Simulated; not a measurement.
The calculation used DFT PBE, scalar-relativistic, plane waves, PAW. Several structures of MgBe₂S₃ were relaxed, and the powder pattern of one of them was computed from 10° to 70° in 2θ (λ = 1.5406 Å; lines under 1 % are left out).

Cu Kα1 powder pattern (kinematic, no thermal factors).
| 2θ (°) | relative intensity |
| --- | --- |
| 15.54 | 100 |
| 23.40 | 44 |
| 27.78 | 20 |
| 30.98 | 32 |
| 35.75 | 14 |
| 38.87 | 75 |
| 39.51 | 20 |
| 41.31 | 7 |
| 45.13 | 3 |
| 48.29 | 3 |
| 50.10 | 35 |
| 54.87 | 16 |
| 55.60 | 7 |
| 56.48 | 1 |
| 57.40 | 9 |
| 60.45 | 10 |
| 62.61 | 3 |
| 62.69 | 12 |
| 63.51 | 5 |
| 64.36 | 6 |
| 65.47 | 2 |
| 67.23 | 4 |
| 69.70 | 13 |

Question: Which structure gives it?
A.

```cif
data_structure
_symmetry_space_group_name_H-M 'P-3m1'
_symmetry_Int_Tables_number 164
_cell_length_a 3.4032
_cell_length_b 3.4032
_cell_length_c 8.4568
_cell_angle_alpha 90.000
_cell_angle_beta 90.000
_cell_angle_gamma 120.000
_cell_volume 84.82
loop_
_atom_site_label
_atom_site_type_symbol
_atom_site_symmetry_multiplicity
_atom_site_Wyckoff_symbol
_atom_site_fract_x
_atom_site_fract_y
_atom_site_fract_z
_atom_site_occupancy
Mg1 Mg 1 a 0.00000 0.00000 0.00000 1
Be1 Be 2 d 0.33333 0.66667 0.65957 1
S1 S 2 d 0.33333 0.66667 0.19321 1
S2 S 1 b 0.00000 0.00000 0.50000 1
```

B.

```cif
data_structure
_symmetry_space_group_name_H-M 'P-4m2'
_symmetry_Int_Tables_number 115
_cell_length_a 3.3436
_cell_length_b 3.3436
_cell_length_c 11.3963
_cell_angle_alpha 90.000
_cell_angle_beta 90.000
_cell_angle_gamma 90.000
_cell_volume 127.40
loop_
_atom_site_label
_atom_site_type_symbol
_atom_site_symmetry_multiplicity
_atom_site_Wyckoff_symbol
_atom_site_fract_x
_atom_site_fract_y
_atom_site_fract_z
_atom_site_occupancy
Mg1 Mg 1 a 0.00000 0.00000 0.00000 1
Be1 Be 2 g 0.00000 0.50000 0.56965 1
S1 S 1 b 0.50000 0.50000 0.00000 1
S2 S 2 g 0.00000 0.50000 0.38875 1
```

C.

```cif
data_structure
_symmetry_space_group_name_H-M 'P6/mmm'
_symmetry_Int_Tables_number 191
_cell_length_a 6.1416
_cell_length_b 6.1416
_cell_length_c 3.0140
_cell_angle_alpha 90.000
_cell_angle_beta 90.000
_cell_angle_gamma 120.000
_cell_volume 98.45
loop_
_atom_site_label
_atom_site_type_symbol
_atom_site_symmetry_multiplicity
_atom_site_Wyckoff_symbol
_atom_site_fract_x
_atom_site_fract_y
_atom_site_fract_z
_atom_site_occupancy
Mg1 Mg 1 a 0.00000 0.00000 0.00000 1
Be1 Be 2 c 0.33333 0.66667 0.00000 1
S1 S 3 g 0.50000 0.00000 0.50000 1
```

Answer: B. Its strongest line, at 2θ = 15.54°, has d = λ/(2 sin θ) = 5.698 Å and is the (0 0 2) reflection of the conventional P-4m2 cell with a = 3.344 Å, c = 11.396 Å. The others have their strongest lines at 37.2° (A); 33.7° (C).

The cells needn't be stable.
